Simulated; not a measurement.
Theory: DFT PBE, scalar-relativistic, plane waves, PAW. Cutoff 420 eV, Γ-centred meshes of about 0.25 Å⁻¹ or finer for metals and 0.3 Å⁻¹ for insulators (2π included), Gaussian smearing. No spin polarisation.

These relaxed cells of ScGa₂As₃ both derive from the rock-salt structure, more or less distorted, and differ in how Sc and Ga are arranged on its sites.

Cell 1.

```
Sc Ga As
1.0
     3.84319    0.00000    0.00000
    -1.92159    3.32830    0.00000
     0.00000    0.00000    9.42645
Sc Ga As
1 2 3
Direct
  0.00000 0.00000 0.00000
  0.66667 0.33333 0.66667
  0.33333 0.66667 0.33333
  0.33333 0.66667 0.82590
  0.66667 0.33333 0.17410
  0.00000 0.00000 0.50000
```

Cell 2.

```
Sc Ga As
1.0
    -1.90628    2.76976    5.77179
     1.90628   -2.76976    5.77179
     1.90628    2.76976   -5.77179
Sc Ga As
1 2 3
Direct
  0.00000 0.00000 0.00000
  0.66653 0.66653 0.00000
  0.33347 0.33347 0.00000
  0.82693 0.32693 0.50000
  0.17306 0.67307 0.50000
  0.50000 0.00000 0.50000
```

Task: Which of the two orders is favoured, and by what margin per atom?

Result: Cell 1 (P-3m1) is lower; cell 2 (Immm) lies 27 meV/atom higher. Cell 1, 20.1 Å³/atom, no gap on its mesh: Sc is surrounded by 6 As at 2.76 Å; Ga is surrounded by 6 As at 2.68–2.72 Å; As on a site of symmetry 3m has 3 Ga at 2.68 Å and 3 Sc at 2.76 Å; As on a site of symmetry -3m has 6 Ga at 2.72 Å. Cell 2, 20.3 Å³/atom, no gap on its mesh: Sc is surrounded by 6 As at 2.76–2.77 Å; Ga is surrounded by 6 As at 2.66–2.77 Å; As on a site of symmetry mm2 is surrounded by 4 Ga at 2.66–2.77 Å and 2 Sc at 2.76 Å; around As on a site of symmetry mmm lie 4 Ga at 2.71 Å and 2 Sc at 2.77 Å. Another cell of the search lies lower still, by 105 meV/atom.

The k mesh leaves some 4 meV/atom of noise in the energy of each metallic cell. Trial moments fell under 0.15 μB along the way in P-3m1 and Immm; another start might hold them. Cells relaxed within their symmetry can be saddle points. Other orderings may lie lower.

Wall times, where recorded: PBE single point (2 runs, 6 atoms), 14 to 41 s each; PBE cell relaxation (3 runs, 6 to 12 atoms), 88 s to 6.1 min each. They ran on one thread of Intel Xeon Platinum 8488C (Sapphire Rapids). Launch command: `dft run input.yaml --threads 1 --pin off --max-ram 2560MiB --backend cpu --events-out ev --progress --plain --runs-dir out`. This isn't a like-for-like benchmark. The hosts were shared with other jobs. The program was a development build.
